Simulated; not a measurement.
The calculation used DFT PBE, scalar-relativistic, plane waves, PAW. Settings: cutoff 420 eV, Γ-centred meshes spaced at most about 0.3 Å⁻¹ (2π included), Gaussian smearing. No spin polarisation.

Each guess is relaxed in cell and atoms at zero pressure, on a coarse mesh first where it starts far from rest and then on a converged one. The steps can't lower the symmetry of the start, but it can rise. Energies are static (0 K, no zero-point motion).

Two unrelaxed guesses for Al2GaN3:

A.

```cif
data_structure
_symmetry_space_group_name_H-M 'I4/mmm'
_symmetry_Int_Tables_number 139
_cell_length_a 3.3624
_cell_length_b 3.3624
_cell_length_c 14.2656
_cell_angle_alpha 90.000
_cell_angle_beta 90.000
_cell_angle_gamma 90.000
_cell_volume 161.29
loop_
_atom_site_label
_atom_site_type_symbol
_atom_site_symmetry_multiplicity
_atom_site_Wyckoff_symbol
_atom_site_fract_x
_atom_site_fract_y
_atom_site_fract_z
_atom_site_occupancy
Al1 Al 4 e 0.50000 0.50000 0.33333 1
Ga1 Ga 2 b 0.50000 0.50000 0.00000 1
N1 N 4 e 0.50000 0.50000 0.16667 1
N2 N 2 a 0.00000 0.00000 0.00000 1
```

B.

```cif
data_structure
_symmetry_space_group_name_H-M 'P-3m1'
_symmetry_Int_Tables_number 164
_cell_length_a 3.3624
_cell_length_b 3.3624
_cell_length_c 8.2363
_cell_angle_alpha 90.000
_cell_angle_beta 90.000
_cell_angle_gamma 120.000
_cell_volume 80.64
loop_
_atom_site_label
_atom_site_type_symbol
_atom_site_symmetry_multiplicity
_atom_site_Wyckoff_symbol
_atom_site_fract_x
_atom_site_fract_y
_atom_site_fract_z
_atom_site_occupancy
Al1 Al 2 d 0.33333 0.66667 0.16667 1
Ga1 Ga 1 b 0.00000 0.00000 0.50000 1
N1 N 2 d 0.33333 0.66667 0.66667 1
N2 N 1 a 0.00000 0.00000 0.00000 1
```

Problem. Which guess leads to the lower structure, and by how much?

Solution. B ends lower, by 8 meV/atom. A: I4/mmm at 13.4 Å³/atom → I4/mmm at 8.9 Å³/atom; B: P-3m1 at 13.4 Å³/atom → P-3m1 at 8.9 Å³/atom. Counting N atoms around Al and Ga (those within 1.25 times the shortest such distance or 1.15 times the sum of covalent radii), the end of A and the end of B both have Al 6, Ga 6. End of A. Conventional cell: a = 2.927 Å, c = 12.437 Å. Al is surrounded by 6 N at 2.02–2.09 Å; Ga is surrounded by 6 N at 2.07–2.11 Å; around N on a site of symmetry 4mm lie 5 Al at 2.02–2.07 Å and 1 Ga at 2.11 Å; 1 more site not described. End of B. Conventional cell: a = 2.925 Å, c = 7.173 Å. Around Al lie 6 N at 2.04–2.06 Å; around Ga lie 6 N at 2.11 Å; N on a site of symmetry 3m is surrounded by 3 Al at 2.04 Å and 3 Ga at 2.11 Å; 1 more site not described.

Cells without such a test can be saddle points. Shaken at random and relaxed again, the end of A came back. Neither end is the lowest form computed: that has Al and Ga ordered on wurtzite sites, space group Cmc2_1 (No. 36) and lies 292 meV/atom below the better end. Some structure types and database cells were kept out of the candidates from the start, so a known form may be missing.
